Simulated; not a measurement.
## Energy, volume and coordination in Hf3Si2

These are results of DFT PBE, scalar-relativistic, plane waves, PAW, not measurements. All cells share a 420 eV cutoff and Γ-centred k meshes spaced at most about 0.3 Å⁻¹ (about 0.25 or finer for metals, 2π included). No spin polarisation.

All energies are static (0 K, no zero-point motion). Rows are sorted by volume; energies count from the lowest form computed. Coordination counts Si atoms around Hf (those within 1.25 times the shortest such distance or 1.15 times the sum of covalent radii, 1.27 where that leaves under three; a plus sign parts nearer from farther groups; a slash parts the counts of unlike sites). The table shows 5 of 11 forms computed.

| row | form | source | atoms | coordination | V (Å³/atom) | gap on mesh (eV) | ΔE (meV/atom) |
| --- | --- | --- | --- | --- | --- | --- | --- |
| 1 | P4/mbm | Materials Project | 10 | Hf 4/6 | 18.1 | 0 | 0 |
| 2 | Immm | invented | 5 | Hf 4/6 | 18.4 | 0 | 191 |
| 3 | P-3m1 | invented | 5 | Hf 5/6 | 20.2 | 0 | ? |
| 4 | P-3m1 | invented | 5 | Hf 3+1/6 | 20.2 | 0 | 417 |
| 5 | P-6m2 | invented | 5 | Hf 3+2/6 | 20.8 | 0 | 729 |

The cell of row 3:

```
Hf Si
1.0
     4.57171    0.00000    0.00000
    -2.28586    3.95922    0.00000
     0.00000    0.00000    5.57433
Hf Si
3 2
Direct
  0.00000 0.00000 0.00000
  0.33333 0.66667 0.69366
  0.66667 0.33333 0.30634
  0.33333 0.66667 0.21170
  0.66667 0.33333 0.78830
```

**Question.** Estimate the missing energy, and say where the row ranks.

**Answer.** 0.46 eV/atom, which puts it above row 4 and below row 5. Counting Si atoms around Hf, row 3 has Hf 5/6 and the lowest form (row 1) has Hf 4/6. The lowest form (row 1) holds Si–Si pairs (shortest 2.47 Å); in row 3 the shortest Si–Si distance is 3.54 Å.

Materials Project cells can be hypothetical, and an observed structure of this formula, if there is one, may be missing.

These runs have no spin–orbit coupling, which can matter for Hf. Cells relaxed within their symmetry can be saddle points. Some candidate types were left out of the draw beforehand, so a known form may be missing.
